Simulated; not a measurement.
**AgCl: a single-point run**

The task is a single-point run on AgCl. The structure is shown as the input types it. The cell is built on a prototype (CsCl type) and needn't be the phase found in nature.

Method: density functional or hybrid calculation with the settings of its input, plane waves.

2 further runs of the same task are left out: 2 that didn't finish.

## Step 1: The system as given

The structure is cubic, space group Pm-3m (No. 221). Conventional cell: a = 3.396 Å, b = 3.396 Å, c = 3.396 Å, α = 90.00°, β = 90.00°, γ = 90.00°. Ag (site symmetry m-3m) is surrounded by 8 Cl at 2.94 Å. Cl (site symmetry m-3m) is surrounded by 8 Ag at 2.94 Å.

As a file:

```
CELL_PARAMETERS angstrom
3.39559 0.00000 0.00000
0.00000 3.39559 0.00000
0.00000 0.00000 3.39559
ATOMIC_POSITIONS crystal
Ag 0.00000 0.00000 0.00000
Cl 0.50000 0.50000 0.50000
```

## Step 2: Running it

File input.yaml:

```yaml
crystal:
  lattice:
    - [3.3955880382, 0.0, 0.0]
    - [0.0, 3.3955880382, 0.0]
    - [0.0, 0.0, 3.3955880382]
  atoms:
    - { symbol: Ag, position: [0.0, 0.0, 0.0] }
    - { symbol: Cl, position: [0.5, 0.5, 0.5] }
kpoints:
  mp_grid: { grid: [6, 6, 6] }
hamiltonian:
  xc: pbe
scf:
  occupations: { method: cold, width: 4 }
  n_extra_bands: 4
output:
  forces: true
  stress: true
  eigenvalues: true
```

Launch:

```
dft run input.yaml --threads 4 --pin off --max-ram 3686MiB --backend cpu --events-out ev --progress --plain --runs-dir out
```

What happens when this is run?

The run converged and reported no error. That alone doesn't make the input a sound one.

The suspect setting: scf.occupations.width is 4. A smearing this wide moves electrons out of filled levels into empty ones.

To check: set scf.occupations.width to 0.2.

Of two timed runs behind this (inputs of 2 atoms), the shorter needed 0.89 s of wall time and the longer 1.2 s, on 4 threads (processor not recorded). The program was a development build.
